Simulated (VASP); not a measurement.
# TlBr: screened Coulomb integrals of an active space by constrained RPA

TlBr, molecule in box, 2 atoms in the cell. PBE, constrained RPA for the effective Coulomb interaction; PAW potentials Br_GW, Tl_d_GW (PBE set).

Target states: HOMO-1 to LUMO+1; Empty bands asked for: 150; Cutoff of the response function (eV): 100.

## Input

INCAR.step1:
```
ENCUT    = 350            # plane-wave cutoff, eV
PREC     = Accurate       # precision mode
ISMEAR   = -1             # smearing method
SIGMA    = 0.02           # smearing width, eV
LASPH    = T              # aspherical terms in the spheres
EDIFF    = 1E-7           # SCF threshold, eV
GGA      = PE             # functional
ALGO     = Normal         # electronic algorithm
NELM     = 150            # most SCF steps
LWAVE    = T              # write WAVECAR
LCHARG   = F              # write CHGCAR
```

INCAR.step2, as INCAR.step1 but for:
```
- ALGO = Normal
- NELM = 150
+ ALGO = Exact
+ NELM = 1
+ NBANDS = 161
+ LOPTICS = T
```

INCAR.step3:
```
SYSTEM = TlBr
ALGO = CRPA ; ENCUT = 350
ENCUTGW = 100 ; GGA = PE
ISMEAR = -1 ; LASPH = .True.
LCHARG = .False. ; LOCALIZED_BASIS = BLOCH
LWAVE = .False. ; NBANDS = 164
NCRPA_BANDS = 10 11 12 13 ; NTARGET_STATES = 10 11 12 13
PREC = Accurate ; PRECFOCK = Fast
SIGMA = 0.02
```

KPOINTS:
```
k-points
0
Gamma
  1 1 1
```

POSCAR:
```
TlBr
1.0
    5.5000000000      0.0000000000      0.0000000000
    0.0000000000      5.5000000000      0.0000000000
    0.0000000000      0.0000000000      8.1200000000
Br Tl
1 1
Direct
    0.5000000000      0.5000000000      0.3387813400
    0.5000000000      0.5000000000      0.6612186600
```

Commands (each step's output is kept before the next begins):
```
cat potpaw_PBE.64/Br_GW/POTCAR potpaw_PBE.64/Tl_d_GW/POTCAR > POTCAR
cp INCAR.step1 INCAR
mpirun -np 4 vasp_std > vasp.out
cp INCAR.step2 INCAR
mpirun -np 4 vasp_std > vasp.out
cp INCAR.step3 INCAR
mpirun -np 4 vasp_std > vasp.out
```

## Result

- Screened Coulomb integral, mean over all pairs of target states (eV): 5.39
- Bare Coulomb integral, mean over all pairs (eV): 8.04

Target levels:

| Band | Energy (eV) | Occupation |
|---|---|---|
| 10 | -4.55 | 1.00 |
| 11 | -4.55 | 1.00 |
| 12 | -0.32 | 0.00 |
| 13 | -0.32 | 0.00 |

Screened density-density integrals (eV):

| Band | 10 | 11 | 12 | 13 |
|---|---|---|---|---|
| 10 | 7.41 | 6.93 | 4.21 | 4.18 |
| 11 | 6.93 | 7.41 | 4.18 | 4.21 |
| 12 | 4.21 | 4.18 | 6.12 | 5.87 |
| 13 | 4.18 | 4.21 | 5.87 | 6.12 |

Screened exchange integrals (eV):

| Band | 10 | 11 | 12 | 13 |
|---|---|---|---|---|
| 10 | 7.41 | 0.73 | 0.15 | 0.20 |
| 11 | 0.73 | 7.41 | 0.20 | 0.15 |
| 12 | 0.15 | 0.20 | 6.12 | 0.64 |
| 13 | 0.20 | 0.15 | 0.64 | 6.12 |

Bare density-density integrals (eV):

| Band | 10 | 11 | 12 | 13 |
|---|---|---|---|---|
| 10 | 12.02 | 11.37 | 5.98 | 5.93 |
| 11 | 11.37 | 12.02 | 5.93 | 5.98 |
| 12 | 5.98 | 5.93 | 8.69 | 8.40 |
| 13 | 5.93 | 5.98 | 8.40 | 8.69 |

Limits: bands 10 and 11 have equal energies; bands 12 and 13 have equal energies, and equal levels are mixed arbitrarily, so single integrals with them aren't fixed; the molecule sits in a small periodic box, whose images bear on all the integrals, and no larger one was tried.

VASP 6.6.1 took 49 s on 4 cores (AMD EPYC 7R43 (Zen 3)), a shared host.
